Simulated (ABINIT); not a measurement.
# Pt2SeS (P6/mmm) in ABINIT: single point with PBE

Aim: the single point of Pt2SeS with PBE.

All numbers are computed with ABINIT 10.8.3 (patched build); they aren't measurements. Logs are shortened: lines on timing, memory, paths and dates and some standing lists are left out, and cuts for length are marked. The log counts tension as positive stress, the text compression.

## 1. The cell of the first run

It takes space group P6/mmm (No. 191, hexagonal). The conventional cell has a = 4.356 Å, b = 4.356 Å, c = 4.574 Å, α = 90.00°, β = 90.00°, γ = 120.00°. Around Pt (site symmetry -6m2) lie 3 Se at 2.52 Å and 3 Pt at 2.52 Å. Around Se (site symmetry 6/mmm) lie 2 S at 2.29 Å and 6 Pt at 2.52 Å. S (site symmetry 6/mmm) is surrounded by 2 Se at 2.29 Å.

The cell was built by a generator and needn't be a form met in nature.

## 2. Single point, PBE (cell squeezed)

run.abi reads:

```
# Pseudopotentials
pp_dirpath "./"
pseudos "Pt.upf, Se.upf, S.upf"

# Structure
acell 8.2321317828 8.2321317897 8.6437394437
rprim
     1.0000000000     0.0000000000     0.0000000000
    -0.4999999996     0.8660254040     0.0000000000
     0.0000000000     0.0000000000     1.0000000000
ntypat 3
znucl 78 34 16
natom 4
typat 1 1 2 3
xred
     0.3333333300     0.6666666700     0.0000000000
     0.6666666700     0.3333333300     0.0000000000
     0.0000000000     0.0000000000     0.0000000000
     0.0000000000     0.0000000000     0.5000000000
chkprim 0
chksymtnons 0
tolsym 1.0e-6

# Plane-wave basis
ecut 39.0

# k points
kptopt 1
ngkpt 5 5 4
nshiftk 1
shiftk 0.0 0.0 0.0

# Exchange and correlation
ixc 11

# Bands and occupations
nband 35
occopt 3
tsmear 0.05 eV

# SCF cycle
nstep 100
tolvrs 1.0e-10

# Output
iomode 3
prtwf 0
prteig 0
prtebands 0
enunit 1
prtden 1
prtvha 1
prtvclmb 1
prtpot 1
prtelf 1
```

Potentials or basis: PseudoDojo NC SR PBE v0.5 standard.

On the command line:

```bash
abinit run.abi > log 2>&1
```

run.abo:

```text
.Version 10.8.3 of ABINIT
 Symmetries : space group P6/m m m (#191); Bravais hP (primitive hexag.)
================================================================================
 Values of the parameters that define the memory need of the present run
     intxc =       0    ionmov =       0      iscf =       7    lmnmax =       8
     lnmax =       8     mgfft =      50  mpssoang =       4    mqgrid =    3001
     natom =       4  nloc_mem =       1    nspden =       1   nspinor =       1
    nsppol =       1      nsym =      24    n1xccc =    2501    ntypat =       3
    occopt =       3   xclevel =       2
       mpw =        5928          nfft =      115200          nkpt =          15
================================================================================
================================================================================

--------------------------------------------------------------------------------
------------- Echo of variables that govern the present computation ------------
--------------------------------------------------------------------------------
 -outvars: echo values of preprocessed input variables --------
            acell      8.2321317828E+00  8.2321317897E+00  8.6437394437E+00 Bohr
              amu      1.95080000E+02  7.89600000E+01  3.20660000E+01
          chkprim           0
      chksymtnons           0
             ecut      3.90000000E+01 Hartree
           enunit           1
              ixc          11
         kptrlatt        5    0    0      0    5    0      0    0    4
          kptrlen      3.45749578E+01
            natom           4
            nband          35
            ngfft          48      48      50
             nkpt          15
            nstep         100
             nsym          24
           ntypat           3
           occopt           3
        prtebands           0
           prteig           0
           prtelf           1
           prtpot           1
         prtvclmb           1
           prtvha           1
            prtwf           0
            rprim      1.0000000000E+00  0.0000000000E+00  0.0000000000E+00
                      -4.9999999960E-01  8.6602540400E-01  0.0000000000E+00
                       0.0000000000E+00  0.0000000000E+00  1.0000000000E+00
          spgroup         191
           tolsym      1.00000000E-06
           tolvrs      1.00000000E-10
           tsmear      1.83746611E-03 Hartree
            typat      1  1  2  3
           xangst     -5.5438650850E-11  2.5150858851E+00  0.0000000000E+00
                       2.1781282668E+00  1.2575429425E+00  0.0000000000E+00
                       0.0000000000E+00  0.0000000000E+00  0.0000000000E+00
                       0.0000000000E+00  0.0000000000E+00  2.2870349637E+00
            xcart     -1.0476386690E-10  4.7528235060E+00  0.0000000000E+00
                       4.1160658913E+00  2.3764117530E+00  0.0000000000E+00
                       0.0000000000E+00  0.0000000000E+00  0.0000000000E+00
[... 152 lines left out ...]

 cartesian coordinates (angstrom) at end:
    1     -0.00000000005544     2.51508588509758     0.00000000000000
    2      2.17812826679863     1.25754294254879     0.00000000000000
    3      0.00000000000000     0.00000000000000     0.00000000000000
    4      0.00000000000000     0.00000000000000     2.28703496374316

 cartesian forces (hartree/bohr) at end:
    1     -0.00000000000000    -0.00000000000000    -0.00000000000000
    2      0.00000000000000     0.00000000000000    -0.00000000000000
    3      0.00000000000000     0.00000000000000    -0.00000000000000
    4      0.00000000000000     0.00000000000000    -0.00000000000000
 frms,max,avg= 6.0430498E-28 1.5700304E-27   0.000E+00  0.000E+00  0.000E+00 h/b

 cartesian forces (eV/Angstrom) at end:
    1     -0.00000000000000    -0.00000000000000    -0.00000000000000
    2      0.00000000000000     0.00000000000000    -0.00000000000000
    3      0.00000000000000     0.00000000000000    -0.00000000000000
    4      0.00000000000000     0.00000000000000    -0.00000000000000
 frms,max,avg= 3.1074611E-26 8.0734209E-26   0.000E+00  0.000E+00  0.000E+00 e/A
 length scales=  8.232131782800  8.232131789700  8.643739443700 bohr
              =  4.356256533653  4.356256537304  4.574069927486 angstroms
 Fermi (or HOMO) energy (eV) =   8.67375   Average Vxc (eV)= -11.61957
 Eigenvalues (   eV  ) for nkpt=  15  k points:
 kpt#   1, nband= 35, wtk=  0.01000, kpt=  0.0000  0.0000  0.0000 (reduced coord)
 -89.32824  -89.26076  -44.03356  -44.03356  -43.55704  -43.55704  -43.03624  -42.92886
 -41.41081  -41.38389  -41.38389  -41.33577  -41.33577   -8.37539   -2.01417    0.73665
   1.00867    1.00867    4.96602    4.96602    5.36061    5.36061    5.64332    6.45789
   7.31097    7.31097    7.81545    7.81545    7.84660   12.42003   12.42003   13.06267
  13.06267   14.19952   16.26909
 prteigrs : prtvol=0 or 1, do not print more k-points.

--- !EnergyTerms
iteration_state     : {dtset: 1, }
comment             : Components of total free energy in Hartree
kinetic             :  1.57928786802027E+02
hartree             :  1.18288036050087E+02
xc                  : -7.50831519972009E+01
Ewald energy        : -2.21944206992894E+02
psp_core            :  1.04792076477896E+01
local_psp           : -3.47035390571589E+02
non_local_psp       : -3.58968203998970E+01
internal            : -3.93263539461678E+02
'-kT*entropy'       : -1.65627757975777E-03
total_energy        : -3.93265195739258E+02
total_energy_eV     : -1.07012911383623E+04
band_energy         : -4.27973329183397E+01
...

 Cartesian components of stress tensor (hartree/bohr^3)
  sigma(1 1)= -8.95457776E-04  sigma(3 2)=  0.00000000E+00
  sigma(2 2)= -8.95457818E-04  sigma(3 1)=  0.00000000E+00
  sigma(3 3)= -6.16735948E-04  sigma(2 1)=  4.35601486E-13

-Cartesian components of stress tensor (GPa)         [Pressure=  2.3612E+01 GPa]
- sigma(1 1)= -2.63452773E+01  sigma(3 2)=  0.00000000E+00
- sigma(2 2)= -2.63452786E+01  sigma(3 1)=  0.00000000E+00
- sigma(3 3)= -1.81449980E+01  sigma(2 1)=  1.28158382E-08

== END DATASET(S) ==============================================================
================================================================================

 -outvars: echo values of variables after computation  --------
            acell      8.2321317828E+00  8.2321317897E+00  8.6437394437E+00 Bohr
           etotal     -3.9326519574E+02
            fcart     -1.5700303897E-27 -9.0645746719E-28 -0.0000000000E+00
                       5.2334346324E-28  3.0215248906E-28 -0.0000000000E+00
                       5.2334346324E-28  3.0215248906E-28 -0.0000000000E+00
                       5.2334346324E-28  3.0215248906E-28 -0.0000000000E+00
            rprim      1.0000000000E+00  0.0000000000E+00  0.0000000000E+00
                      -4.9999999960E-01  8.6602540400E-01  0.0000000000E+00
                       0.0000000000E+00  0.0000000000E+00  1.0000000000E+00
           strten     -8.9545777553E-04 -8.9545781849E-04 -6.1673594761E-04
                       0.0000000000E+00  0.0000000000E+00  4.3560148633E-13
           xangst     -5.5438650850E-11  2.5150858851E+00  0.0000000000E+00
                       2.1781282668E+00  1.2575429425E+00  0.0000000000E+00
                       0.0000000000E+00  0.0000000000E+00  0.0000000000E+00
                       0.0000000000E+00  0.0000000000E+00  2.2870349637E+00
             xred      3.3333333333E-01  6.6666666667E-01  0.0000000000E+00
                       6.6666666667E-01  3.3333333333E-01  0.0000000000E+00
                       0.0000000000E+00  0.0000000000E+00  0.0000000000E+00
                       0.0000000000E+00  0.0000000000E+00  5.0000000000E-01
 Calculation completed.
```

Run time: 3.3 min. Hardware: 1 thread of Arm Neoverse V1, shared host; peak memory 0.13 GiB.

Results:

```
Free energy                                           : -10701.2911 eV
Pressure                                              : 23.6 GPa
Band gap on the k mesh                                : none (metal or under the smearing width)
Valence electrons inside the program's atomic spheres : Pt 14.63; Se 13.24; S 3.87
```

Stress tensor (GPa, compression positive):
```
26.35  0.00  0.00
 0.00 26.35  0.00
 0.00  0.00 18.14
```

The run has no spin-orbit coupling, so splittings on Pt are missing.
